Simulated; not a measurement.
The system is TiAs.

```
CELL_PARAMETERS angstrom
3.58633 0.00000 0.00000
0.00000 3.58633 0.00000
0.00000 0.00000 2.80932
ATOMIC_POSITIONS crystal
Ti 0.00000 0.00000 0.00000
As 0.50000 0.50000 0.00000
```

The cell was built by a generator and needn't be a form met in nature.

| Property | Result |
| --- | --- |
| Program | unnamed code |
| Task | relaxation of cell and atoms |
| Functional | PBEsol |
| Dispersion | D3(BJ) |
| Potentials or basis | built-in PAW |
| Cutoff | 420 eV (not typed: the program's choice for these potentials) |
| k mesh | 8 × 8 × 9 |
| Occupations | fermi-dirac, width 0.05 eV |
| Spin | no spin polarisation |

At the start: volume 18.07 Å³/atom.

Q: Where does the relaxation end?

A: It ends after 5 steps and the volume is 17.43 Å³/atom (-3.5 %); space group P4/mmm (No. 123, to 0.05 Å).

The path:
| step | energy change (eV) | largest force (eV/Å) | volume (Å³) |
| --- | --- | --- | --- |
| 1 | 0.0000 | 0.0000 | 36.13 |
| 2 | -0.0174 | 0.0000 | 34.54 |
| 3 | -0.0184 | 0.0000 | 34.87 |
| 4 | -0.0184 | 0.0000 | 34.85 |
| 5 | -0.0182 | 0.0000 | 34.85 |

Final structure:
```
Ti As
1.0
     3.53682    0.00000    0.00000
     0.00000    3.53682    0.00000
     0.00000    0.00000    2.78609
Ti As
1 1
Cartesian
  0.0000 0.0000 0.0000
  1.7684 1.7684 0.0000
```

Caveat: the plane-wave basis is chosen anew once the cell has moved, so the energies of steps on either side of that aren't comparable; pairwise dispersion overbinds metals, which lowers pressure and volume; the PAW data sets come from PBE, with cores solved anew for the run's functional, which leaves a small shift of forces and pressure.

Run time: the PBEsol+D3(BJ) cell relaxation behind this (2 atoms in its input) needed 8.6 s on 2 threads of Arm Neoverse V1, with a peak memory of 0.36 GiB. The command was `dft run input.yaml --threads 2 --pin off --max-ram 5632MiB --backend cpu --events-out ev --progress --plain --runs-dir out`. The host was shared, and the program was a development build.
